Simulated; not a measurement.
**GeMo3, settings compared**

Input:

```yaml
crystal:
  lattice:
    - [5.004935, 0.0, 0.0]
    - [0.0, 5.004935, 0.0]
    - [0.0, 0.0, 5.004935]
  atoms:
    - { symbol: Ge, position: [0.0, 0.0, 0.0] }
    - { symbol: Ge, position: [0.5, 0.5, 0.5] }
    - { symbol: Mo, position: [0.25, 0.0, 0.5] }
    - { symbol: Mo, position: [0.5, 0.75, 0.0] }
    - { symbol: Mo, position: [0.75, 0.0, 0.5] }
    - { symbol: Mo, position: [0.5, 0.25, 0.0] }
    - { symbol: Mo, position: [0.0, 0.5, 0.75] }
    - { symbol: Mo, position: [0.0, 0.5, 0.25] }
  symmetry: { tolerance: 0.0003 }
kpoints:
  mp_grid: { grid: [4, 4, 4], shift: [0, 0, 0] }
magnetization:
  spin_polarized: false
scf:
  occupations: { method: tetrahedron }
hamiltonian:
  pseudopotentials: { kind: paw }
  xc: pbe
basis:
  ecutwfc: 420
output:
  forces: true
  stress: true
  eigenvalues: true
  write_density: true
  write_potential: true
  elf: true
  volumetric_format: npy
relax:
  max_steps: 40
  cell: {}
```

Run with:

```bash
dft run input.yaml --threads 1 --pin off --max-ram 2560MiB --backend cpu --events-out ev --progress --plain --runs-dir out
```

Origin of the cell: a known structure type with other elements, at an estimated volume, so it need not be a known compound.

Output of this run (shortened):

```
SCF iter   1: F=—  HF=-38327.167319 eV  Δρ=7.46e-3  dr2=4.24e-2  defer=8
SCF iter   2: F=—  HF=-38327.159737 eV  Δρ=3.96e-3  dr2=1.29e-2  defer=39
SCF iter   3: F=—  HF=-38327.155822 eV  Δρ=5.03e-4  dr2=1.39e-4  defer=40
SCF iter   4: F=—  HF=-38327.155847 eV  Δρ=1.64e-4  dr2=2.36e-5  defer=40
SCF iter   5: F=—  HF=-38327.155865 eV  Δρ=4.41e-5  dr2=1.57e-6  defer=40
SCF iter   6: F=—  HF=-38327.155859 eV  Δρ=1.34e-5  dr2=1.07e-7  defer=40
SCF iter   7: F=—  HF=-38327.155860 eV  Δρ=2.20e-6  dr2=3.58e-9  defer=40
SCF iter   8: F=—  HF=-38327.155861 eV  Δρ=3.85e-7  dr2=1.11e-10  defer=40
SCF iter   9: F=-38327.155861 eV  HF=-38327.155861 eV  Δρ=4.93e-8  dr2=2.20e-12
relax step   1: F+E_penalty+E_count = -38327.155861 eV  Δ(F+E_penalty+E_count) = +0.000e0 eV  max|allowed force component| = 4.039e-18 eV/Å  Δτ_max = 0.0000 Å  P = -5.639 GPa  Ω = 125.370 Å³  (9 SCF iters, accepted)
relax step   2: F+E_penalty+E_count = -38327.046971 eV  Δ(F+E_penalty+E_count) = +1.089e-1 eV  max|allowed force component| = 1.406e-17 eV/Å  Δτ_max = 0.0000 Å  P = +11.011 GPa  Ω = 117.148 Å³ […]
relax step   3: F+E_penalty+E_count = -38327.213170 eV  Δ(F+E_penalty+E_count) = -5.731e-2 eV  max|allowed force component| = 2.121e-17 eV/Å  Δτ_max = 0.0000 Å  P = -0.416 GPa  Ω = 122.460 Å³ […]
relax step   4: F+E_penalty+E_count = -38327.213548 eV  Δ(F+E_penalty+E_count) = -3.784e-4 eV  max|allowed force component| = 2.678e-17 eV/Å  Δτ_max = 0.0000 Å  P = +0.018 GPa  Ω = 122.234 Å³ […]
relax step   5: F+E_penalty+E_count = -38327.212641 eV  Δ(F+E_penalty+E_count) = +9.067e-4 eV  max|allowed force component| = 2.306e-17 eV/Å  Δτ_max = 0.0000 Å  P = +0.021 GPa  Ω = 122.234 Å³  stress off target by 2.13e-2 GPa […]
SCF 5 converged in 5 iterations: F = -38327.212641 eV  dr2 = 3.39e-11
basis re-selected at this cell: Δ(F+E_penalty+E_count) = +9.067e-4 eV, ΔP = +0.003 GPa vs the last step (what re-selecting the basis moved, of the pressure what is left beyond the Pulay corre […]
SCF converged after 5 iterations
Stability not checked: this state was not tested for a lower state beside it, because cold or Methfessel-Paxton smearing, or corrected tetrahedra, fill the levels in a way that the test cannot read (fill_not_monotonic; […]
Free energy (F): -38327.212641 eV
Harris-Foulkes:  -38327.212641 eV  (|F-HF|=7.28e-12)
Internal energy: -38327.200668 eV  (E = F + TS)
E sigma→0 (E₀):  -38327.212641 eV
Entropy (-TS):   -0.011973 eV (-1.497 meV/atom)
Fermi energy:    19.957915 eV
--- Per-component energies (eV) ---
  E_band       = -420.367597
  E_kinetic    = 2880.532068
  E_local      = -8583.925711  (includes V_loc(G=0)·N_el)
  E_nonlocal   = 1700.961319
  E_hartree    = 3294.856552
  E_xc         = -1255.639058
  E_vxc        = -1508.511242  (∫ρ·V_xc dr)
  E_paw        = -23253.468145  (= ΣΔE_a)
  E_vpaw       = -1499.138285  (= ΣTr[D̂ρ^β])
  E_aug_tail   = 0.000796  (compensation charges beyond the density's cutoff)
  E_ewald      = -13110.518487
  E_smearing   = -0.011973  (= −TS)
  Σ components = -38327.212641   (vs F -38327.212641, Δ=0.00e0)
--- Forces (eV/Å), atoms counted from 1 ---
  atom   1  Ge     0.000000     0.000000     0.000000
  atom   2  Ge     0.000000     0.000000    -0.000000
  atom   3  Mo    -0.000000     0.000000     0.000000
  atom   4  Mo    -0.000000     0.000000    -0.000000
  atom   5  Mo     0.000000    -0.000000    -0.000000
  atom   6  Mo     0.000000    -0.000000     0.000000
  atom   7  Mo     0.000000    -0.000000    -0.000000
  atom   8  Mo    -0.000000     0.000000     0.000000
  max |Σ_I F_I| component: 1.91e-17 eV/Å
--- Stress (GPa, compression-positive) ---
        0.021321       0.000000      -0.000000
        0.000000       0.021321       0.000000
       -0.000000       0.000000       0.021321
  P = ⅓ Tr σ = 0.0213 GPa (0.213 kbar)
--- Relaxed structure (4 steps of the walk, 3 accepted, 1 SCFs on fresh bases) ---
  F+E_penalty+E_count = -38327.212641 eV   max|allowed force component| = 2.306e-17 eV/Å   (the final SCF, on the basis selected at the relaxed cell)
  cell:  # Å, volume = 122.2340 Å³
    - [4.962845, 0.0, 0.0]
    - [0.0, 4.962845, 0.0]
    - [0.0, 0.0, 4.962845]
  atoms:
    - { symbol: Ge, position: [0.0, 0.0, 0.0] }
    - { symbol: Ge, position: [0.5, 0.5, 0.5] }
    - { symbol: Mo, position: [0.25, 0.0, 0.5] }
    - { symbol: Mo, position: [0.5, 0.75, 0.0] }
    - { symbol: Mo, position: [0.75, 0.0, 0.5] }
    - { symbol: Mo, position: [0.5, 0.25, 0.0] }
    - { symbol: Mo, position: [0.0, 0.5, 0.75] }
    - { symbol: Mo, position: [0.0, 0.5, 0.25] }
```

The same input was run again with these changes:

1. `hamiltonian.pseudopotentials` { kind: paw } → { kind: nc, accuracy: standard }
2. `kpoints.mp_grid.grid` [4, 4, 4] → [6, 6, 6]; `scf.convergence.dr2_threshold` default → 0.0001
3. `scf.initial_density.chi_scale` default → 0.0; `scf.occupations.method` tetrahedron → methfessel_paxton; `scf.occupations.width` default → 0.3; `scf.algorithm` default → density_mixing
4. `basis.ecutrho_ratio` default → 1; `scf.max_iter` default → 80

| run | end | SCF iterations | volume (Å³/atom) | max force component (eV/Å) | moment (μB) | ΔE(σ→0) (meV/atom) |
| --- | --- | --- | --- | --- | --- | --- |
| base | converged | 36 | 15.28 | 0.000 | – | 0 |
| 1 | converged | 168 | 15.24 | 0.000 | – | – |
| 2 | converged | 17 | 15.25 | 0.000 | – | -8.71 |
| 3 | converged | 28 | 15.29 | 0.000 | – | 4.31 |
| 4 | relaxation steps ran out | 409 | – | – | – | – |

Energies are compared only where functional, datasets, charge and starting cell are the same.

Not properties of the system: run 2 (too coarse or loose: `scf.convergence.dr2_threshold` = 0.0001), run 3 (too coarse or loose: `scf.occupations.width` = 0.3).

Caveats of the base run: forces and stress under tetrahedra may miss the slope of the energy; no moments, though an odd count or open d shells may carry them; the k mesh is coarse if the cell is a metal; the relaxation held the start's symmetry, so the end may be a saddle point.

Run 1: the cutoff lies below the datasets' advice.
Run 2: the SCF threshold is loose for forces.
Run 3: wide smearing.

The base run took 19 s on 1 thread of Intel(R) Xeon(R) 6975P-C (Granite Rapids), with other jobs on the host, peak memory 0.48 GiB, from the program's own first density.
